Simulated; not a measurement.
# Structure optimisation: iridium, A15

Theory: DFT, PBE, plane waves (420 eV) with PAW, scalar-relativistic.

k-point mesh 5×5×5, Fermi-Dirac smearing 0.1 eV, no spin polarisation. Cell and atoms relax.

Starting structure:

```yaml
crystal:
  lattice:
    - [4.837340879, 0.0, 0.0]
    - [0.0, 4.837340879, 0.0]
    - [0.0, 0.0, 4.837340879]
  atoms:
    - { symbol: Ir, position: [0.0, 0.0, 0.0] }
    - { symbol: Ir, position: [0.5, 0.5, 0.5] }
    - { symbol: Ir, position: [0.25, 0.0, 0.5] }
    - { symbol: Ir, position: [0.75, 0.0, 0.5] }
    - { symbol: Ir, position: [0.5, 0.25, 0.0] }
    - { symbol: Ir, position: [0.5, 0.75, 0.0] }
    - { symbol: Ir, position: [0.0, 0.5, 0.25] }
    - { symbol: Ir, position: [0.0, 0.5, 0.75] }
hamiltonian:
  xc: pbe
  pseudopotentials:
    kind: paw
    paw:
      Ir: "pseudopotentials/Ir.paw"
basis:
  ecutwfc: 420
  fft_grid_basis: typed
kpoints:
  mp_grid: { grid: [5, 5, 5], shift: [0, 0, 0] }
magnetization:
  spin_polarized: false
scf:
  occupations: { method: fermi_dirac, width: 0.1 }
relax:
  max_steps: 60
  f_tol: 0.01
  cell: {}
```

Question: What cell does the relaxation end in?

Answer: Pm-3n with a = 4.946 Å; 15.12 Å³ per atom against 14.15 at the start (6.9 %).

Question: How much energy does the relaxation gain?

Answer: 68.6 meV per atom.

Timing: the PBE relaxation behind this (8 atoms in its input) took 32 s of wall time on 2 threads (processor not recorded). The program was a development build.
